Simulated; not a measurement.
All numbers below come from DFT PBE, scalar-relativistic, plane waves, PAW. All cells share a 420 eV cutoff and Γ-centred k meshes spaced about 0.3 Å⁻¹ or finer (0.25 for metals, 2π included). No spin polarisation in the final relaxations.

These are static total energies at zero pressure. All come from trial cells, and lower structures may exist.

Question: These unrelaxed guesses for W2O are each relaxed within their symmetry. Order them by the energy at which they end, lowest first.
A.

```
CELL_PARAMETERS angstrom
3.59308 0.00000 0.00000
-1.79654 3.11170 0.00000
0.00000 0.00000 8.11500
ATOMIC_POSITIONS crystal
W 0.33333 0.66667 0.56050
W 0.66667 0.33333 0.45180
W 0.66667 0.33333 0.12453
W 0.33333 0.66667 0.21112
O 0.66667 0.33333 0.86707
O 0.00000 0.00000 0.99156
```

B.

```
CELL_PARAMETERS angstrom
-1.76813 1.76813 3.47654
1.76813 -1.76813 3.47654
1.76813 1.76813 -3.47654
ATOMIC_POSITIONS crystal
W 0.23666 0.23666 0.00000
W 0.76334 0.76334 0.00000
O 0.50000 0.50000 0.00000
```

C.

```
CELL_PARAMETERS angstrom
2.79275 0.00000 0.00000
-1.39637 2.41859 0.00000
0.00000 0.00000 10.97778
ATOMIC_POSITIONS crystal
W 0.33333 0.66667 0.62500
W 0.66667 0.33333 0.12500
W 0.33333 0.66667 0.87500
W 0.66667 0.33333 0.37500
O 0.33333 0.66667 0.25000
O 0.66667 0.33333 0.75000
```

Answer: A (ends in P3m1, 0 meV/atom), C (ends in P6_3/mmc, anti-2H molybdenite type, 242 meV/atom), B (ends in I4/mmm, 0.34 eV/atom).

Weakly bound directions are ill-defined at this level, which has no dispersion term (P3m1), and this can change margins and order among such cells. Spin–orbit coupling, which can matter for W, is left out. A magnetic state wasn't ruled out in cells without spin, among them P6_3/mmc, I4/mmm. The P3m1 cell has imaginary phonons, to 68i cm⁻¹ on its k mesh, which in a cell without a gap can be an artefact. Without a clear test, and held by symmetry: P6_3/mmc and I4/mmm. Some structure types and database cells were kept out of the candidates from the start, so a known form may be missing.

Time and hardware: 6 of the runs behind this (inputs of 3 to 6 atoms; 2 unconverged or failed) lasted 22 s to 5 min of wall time each (median 70 s), on one thread of Arm Neoverse V1. Launch command: `dft run input.yaml --threads 1 --pin off --max-ram 2560MiB --backend cpu --events-out ev --progress --plain --runs-dir out`. The hosts were shared, so the times are rough. The program was a development build.
